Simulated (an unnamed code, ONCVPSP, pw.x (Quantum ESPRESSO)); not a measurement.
**tungsten (W): does the ONCV potential hold in the solid?**

```
Element                 : tungsten (W)
Generator               : ONCVPSP 4.0.1.1 (patched build)
Type                    : optimised norm-conserving Vanderbilt (ONCV)
Functional              : LDA (Perdew-Wang 92)
Relativity              : scalar-relativistic
Frozen core             : [Kr] 4d10 4f14
Valence charge          : 14
Reference configuration : 5s2 5p6 5d4 6s1.75 (charge +0.25)
Partial waves           : 5s+6s: rc 1.75 bohr, ncon 4, nbas 8, qcut 6.2 1/bohr, 3 projectors, debl 3 Ha; 5p: rc 1.15 bohr, ncon 4, nbas 8, qcut 8.3 1/bohr, 1 projector; 5d: rc 2.45 bohr, ncon 3, nbas 8, qcut 6 1/bohr, 3 projectors, debl 1 Ha
Local potential         : polynomial inside 1.00 bohr (lpopt 5, dvloc0 0 Ha)
Core correction         : Teter function fitted to the true core (icmod 2), fcfact 0.35
```

Crystal test: bcc W in pw.x 7.5, no spin, 15³ k-points, Fermi–Dirac smearing 0.01 Ry, cutoffs 140/560 Ry. The reference is all-electron LAPW (unnamed code) with the same functional, mesh and smearing; V0 and B0 come from Birch–Murnaghan fits to the pressures at five volumes. Errors are pseudo minus all-electron; Δ is the rms difference of the E(V) curves that follow from these fits, minima aligned, over ±6 % about the mean V0. Mesh and smearing are coarse, so the numbers serve the comparison and aren't converged zero-temperature values; the lattice is a test structure that the element need not adopt.

```csv
V (Å³/atom),P all-electron (GPa),P pseudo (GPa)
14.659,18.54,9.17
15.044,8.50,-0.06
15.430,-0.34,-8.19
15.816,-8.12,-15.34
16.201,-14.96,-21.63
```

All-electron: a0 = 3.136 Å (V0 = 15.41 Å³/atom), B0 = 332.7 GPa.

Pseudopotential: mean pressure error (GPa): -7.93; a0 (Å): 3.110; a0 error (%): -0.81; B0 error (%): +1.6; Δ (meV/atom): 27.4. This is a poor potential for the solid.

At the middle volume, how do free energy and pressure move when the wave cutoff is lowered (ecutrho kept at four times it)?

| cutoff (Ry) | shift of F (meV/atom) | shift of P (GPa) |
| --- | --- | --- |
| 63 | +182.4 | -12.33 |
| 84 | +31.4 | -0.07 |
| 112 | +4.7 | -0.40 |

The run at the middle volume (120 k-points, 7 iterations) took about 1.8 min on one core of a shared host (Neoverse-N1, 64 threads, 124 GiB, load 53).
